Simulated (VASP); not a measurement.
Al2GaN3:

```
Al Ga N
1.0
     4.81066   -2.77676    0.00000
     4.81066    2.77676    0.00000
     0.00000    0.00000    5.17441
Al Ga N
4 2 6
Direct
  0.83340 0.50000 0.00000
  0.50000 0.16660 0.00000
  0.50000 0.83340 0.50000
  0.16660 0.50000 0.50000
  0.16670 0.83330 0.00000
  0.83330 0.16670 0.50000
  0.16660 0.50000 0.88000
  0.50000 0.83340 0.88000
  0.83330 0.16670 0.88000
  0.16670 0.83330 0.38000
  0.50000 0.16660 0.38000
  0.83340 0.50000 0.38000
```

The cell was built by a generator and needn't be a form met in nature.

- Program: VASP 6.6.1
- Task: relaxation of cell and atoms
- Functional: PBE
- Potentials or basis: VASP PAW PBE potentials, release 64 (Al, Ga_d, N)
- Cutoff: 520 eV
- k mesh: 3 × 3 × 3
- Occupations: gaussian, width 0.15 eV
- Spin: no spin polarisation

At the start: pressure -7.7 GPa; volume 11.52 Å³/atom.

**Question.** Where does the relaxation end?

**Answer.** Over 10 steps the energy falls by 28.7 meV/atom and the volume is 11.00 Å³/atom (-4.5 %); space group Cmc2_1 (No. 36, to 0.05 Å).

The path:
```csv
step,energy change (eV),largest force (eV/Å),pressure (GPa),volume (Å³)
1,0.0000,1.0875,-7.73,138.24
2,-0.2286,0.2691,7.13,127.42
3,-0.2931,0.5231,1.81,130.74
4,-0.3419,0.1196,-0.06,131.99
5,-0.3423,0.1158,-0.12,132.07
6,-0.3420,0.1131,-0.41,132.23
7,-0.3423,0.1268,-0.06,132.10
8,-0.3422,0.1143,-0.21,132.16
9,-0.3423,0.1155,-0.13,132.13
10,-0.3444,0.0387,-0.08,132.03
```

Final structure:
```
Al Ga N
1.0
     4.73488   -2.73273    0.00000
     4.73488    2.73273    0.00000
     0.00000    0.00000    5.10210
Al Ga N
4 2 6
Direct
  0.83345 0.50248 0.00045
  0.49752 0.16655 0.00045
  0.50248 0.83345 0.50045
  0.16655 0.49752 0.50045
  0.16902 0.83098 0.00033
  0.83098 0.16902 0.50033
  0.16669 0.49042 0.87508
  0.50958 0.83331 0.87508
  0.82407 0.17593 0.88862
  0.17593 0.82407 0.38862
  0.49042 0.16669 0.37508
  0.83331 0.50958 0.37508
```

Caveat: the k mesh is coarse (spacing up to 0.44 Å⁻¹), so the values aren't converged.

Cost: the PBE cell relaxation behind this (12 atoms in its input) needed 80 s of wall time on 2 MPI ranks of Intel Xeon Platinum 8259CL (Skylake/Cascade Lake). Launch command: `mpirun -np 2 vasp_std > vasp.out`. The host was shared with other jobs.
